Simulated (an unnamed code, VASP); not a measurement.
**Two plane-wave programs on BaO3 (a cell with a defect)**

```
CELL_PARAMETERS angstrom
4.49217 -0.00321 -0.02331
-0.00321 4.46040 -0.02047
-0.02331 -0.02047 4.45421
ATOMIC_POSITIONS crystal
Ba 0.99214 0.07200 0.95262
O 0.44910 0.49983 0.03099
O 0.92934 0.52212 0.48716
O 0.43810 0.93394 0.49819
```

The cell was built by a generator and needn't be a form met in nature.

Alike in both runs: task density of states; functional PBE; k mesh 4 × 4 × 4; occupations tetrahedron; no spin polarisation.

|  | VASP | unnamed code |
| --- | --- | --- |
| version | VASP 6.6.1 | unnamed code |
| potentials or method | VASP PAW PBE potentials, release 64 (Ba_sv, O) | PAW plane waves |
| plane-wave cutoff (eV) | 520 | 420 |
| valence electrons in the cell | 28 | 28 |

|  | VASP | unnamed code | unnamed code less VASP |
| --- | --- | --- | --- |
| pressure (GPa) | -9.8 | -10.0 | -0.21 |
| rms of the force components (eV/Å) | 0.131 | 0.113 | -0.0180 |

The functional is the same, so the differences come from potentials, cutoffs and numerics. The unnamed code warned: «band_table_not_solved_further».

Caveats: tetrahedron occupations give inexact forces and stress in metals. Spin-orbit coupling is left out, which matters for the levels of Ba.
